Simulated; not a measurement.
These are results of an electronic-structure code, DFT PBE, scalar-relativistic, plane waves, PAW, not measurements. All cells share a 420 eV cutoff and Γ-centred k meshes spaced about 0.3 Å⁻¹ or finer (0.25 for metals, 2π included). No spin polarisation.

This relaxed Si4Mo cell comes from a structure search over trial cells.

```
CELL_PARAMETERS angstrom
-1.66541 1.66541 6.32725
1.66541 -1.66541 6.32725
1.66541 1.66541 -6.32725
ATOMIC_POSITIONS crystal
Si 0.40174 0.40174 0.00000
Si 0.79008 0.79008 0.00000
Si 0.20992 0.20992 0.00000
Si 0.59826 0.59826 0.00000
Mo 0.00000 0.00000 0.00000
```

**Question.** Does it survive phonon and random-displacement tests?

**Answer.** As far as tested, yes. The phonons at Γ show no imaginary mode. (Phonon run: 14×14×14 k mesh, Gaussian smearing of 0.10 eV.) After random moves of the atoms it relaxes back. Other q points weren't tested. The optical modes at Γ run from 115 to 434 cm⁻¹. Si on its first site has 2 Si at 2.43–2.49 Å, 4 Mo at 2.66 Å and 4 Si at 2.75 Å; Si on its second site is surrounded by 5 Si at 2.43–2.56 Å, 1 Mo at 2.66 Å and 4 Si at 2.75 Å; Mo has 10 Si at 2.66 Å and 4 Mo at 3.33 Å.

Phonons of metals hang on the k mesh and the smearing.

Wall-clock times, where recorded: PBE cell relaxation (5 atoms), 2.5 min on one thread; PBE phonon run, 3.8 min on 3 threads. They ran on Intel Xeon at 2.7 GHz. This isn't a like-for-like benchmark. The hosts were shared, so the times are rough. The program was a development build.
